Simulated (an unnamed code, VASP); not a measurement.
One calculation of Ni, two programs

Contents of INCAR:

```
SYSTEM = Ni
PREC = Accurate
ENCUT = 520
EDIFF = 1E-6
ISMEAR = -1
SIGMA = 0.1
LREAL = .FALSE.
LASPH = .TRUE.
NELM = 80
ALGO = Normal
ISIF = 2
LWAVE = .FALSE.
LCHARG = .FALSE.
GGA = PE
NBANDS = 17
```

Contents of KPOINTS:

```
regular mesh
0
G
  12 12 12
  0 0 0
```

The input POSCAR:

```
Ni
1.0
    0.0000000000      2.6466013806      2.6466013806
    2.6466013806      0.0000000000      2.6466013806
    2.6466013806      2.6466013806      0.0000000000
Ni
2
Direct
    0.1250000000      0.1250000000      0.1250000000
    0.8750000000      0.8750000000      0.8750000000
```

Input for the unnamed code:

```yaml
crystal:
  lattice:
    - [0.0, 2.6466013806, 2.6466013806]
    - [2.6466013806, 0.0, 2.6466013806]
    - [2.6466013806, 2.6466013806, 0.0]
  atoms:
    - { symbol: Ni, position: [0.125, 0.125, 0.125] }
    - { symbol: Ni, position: [0.875, 0.875, 0.875] }
hamiltonian:
  xc: pbe
  pseudopotentials:
    kind: paw
    paw:
      Ni: "pseudopotentials/Ni.paw"
basis:
  ecutwfc: 420
  fft_grid_basis: typed
kpoints:
  mp_grid: { grid: [12, 12, 12], shift: [0, 0, 0] }
magnetization:
  spin_polarized: false
scf:
  occupations: { method: fermi_dirac, width: 0.1 }
  lower_state_search: "off"
output:
  stress: true
```

Alike in both runs: task single point; functional PBE; k mesh 12 × 12 × 12; occupations fermi-dirac, width 0.1 eV; no spin polarisation.

|  | VASP | unnamed code |
| --- | --- | --- |
| version | VASP 6.6.1 | unnamed code |
| potentials or method | VASP PAW PBE potentials, release 64 (Ni) | plane waves (420 eV) with PAW, scalar-relativistic |
| plane-wave cutoff (eV) | 520 | 420 |
| valence electrons in the cell | 20 | 36 |

|  | VASP | unnamed code | unnamed code less VASP |
| --- | --- | --- | --- |
| pressure (GPa) | -7.7 | -7.9 | -0.14 |

With one functional, cell and mesh, what is left measures potentials, basis and numerics. The two sets of potentials don't hold the same shells in valence.

Caveats: the run has no spin polarisation. Spin polarisation is off, so any magnetic state and its effect on volume and gap are missing.

Cost of the runs:

|  | unnamed code | VASP |
| --- | --- | --- |
| wall time | 4.4 s | not given |
| run on | 1 thread | 1 core |
| processor | Intel Xeon Platinum 8259CL (Skylake/Cascade Lake) | Intel Xeon Platinum 8259CL (Skylake/Cascade Lake) |
| launch command | `dft run input.yaml --threads 1 --pin off --max-ram 3584MiB --backend cpu --events-out ev --progress --plain --runs-dir out` | `mpirun -np 1 vasp_std > vasp.out` |

Each run was timed once on a shared host, so it is rough. A time includes anything else that the run computed. The unnamed code was a development build. These times show the scale of the cost.
